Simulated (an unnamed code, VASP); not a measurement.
Sr in VASP and in the unnamed code

INCAR

```
  PREC = Accurate
  ENCUT = 600
  EDIFF = 1E-7
  ISMEAR = -1
  SIGMA = 0.05
  LREAL = False
  LASPH = True
  NELM = 60
  ALGO = Normal
  ISIF = 3
  LWAVE = False
  LCHARG = False
  GGA = PE
  IBRION = 2
  NSW = 100
  EDIFFG = -0.005
```

KPOINTS

```
Automatic mesh
0
Gamma
  13 13 13
```

File POSCAR:

```
Sr
1.0
    3.2195088072      0.0000000000      0.0000000000
    0.0000000000      3.2195088072      0.0000000000
    0.0000000000      0.0000000000      3.2195088072
Sr
1
Direct
    0.0000000000      0.0000000000      0.0000000000
```

Input for the unnamed code:

```yaml
crystal:
  lattice:
    - [3.2195088072, 0.0, 0.0]
    - [0.0, 3.2195088072, 0.0]
    - [0.0, 0.0, 3.2195088072]
  atoms:
    - { symbol: Sr, position: [0.0, 0.0, 0.0] }
kpoints:
  mp_grid: { grid: [13, 13, 13] }
scf:
  occupations: { method: fermi_dirac, width: 0.05 }
hamiltonian:
  xc: pbe
  pseudopotentials: { kind: paw }
output:
  forces: true
  stress: true
relax:
  f_tol: 0.005
  max_steps: 80
  cell: {}
```

Alike in both runs: task relaxation of cell and atoms; functional PBE; k mesh 13 × 13 × 13; occupations fermi-dirac, width 0.05 eV; no spin polarisation.

|  | VASP | unnamed code |
| --- | --- | --- |
| version | VASP 6.6.1 | unnamed code |
| potentials or method | VASP PAW PBE potentials, release 64 (Sr_sv) | PAW with the unnamed code's default frozen-core files, scalar-relativistic |
| plane-wave cutoff (eV) | 600 | 420 |
| valence electrons in the cell | 10 | 10 |

|  | VASP | unnamed code | unnamed code less VASP |
| --- | --- | --- | --- |
| relaxed volume (Å³/atom) | 57.13 | 57.05 | -0.084 |
| relaxed cell length with the largest relative difference (Å) | 3.851 | 3.850 | -0.0019 |
| energy change over the relaxation (meV/atom) | -475 | -471 | +4.1 |

Caveats: the volume moved by over 15 % (VASP).

Time and hardware:

|  | VASP | unnamed code |
| --- | --- | --- |
| wall time | not given | 11 s |
| run on | 1 core | 1 thread |
| processor | Intel Xeon 6975P-C (Granite Rapids) | Arm Neoverse V2 |
| launch command | `mpirun -np 1 vasp_std > vasp.out` | `dft run input.yaml --threads 1 --pin off --max-ram 2048MiB --backend cpu --events-out ev --progress --plain --runs-dir out` |

Each time is that of a single run on a host shared with other jobs, which can slow it. The unnamed code's time covers its whole relaxation, of 9 steps. The unnamed code was a development build.
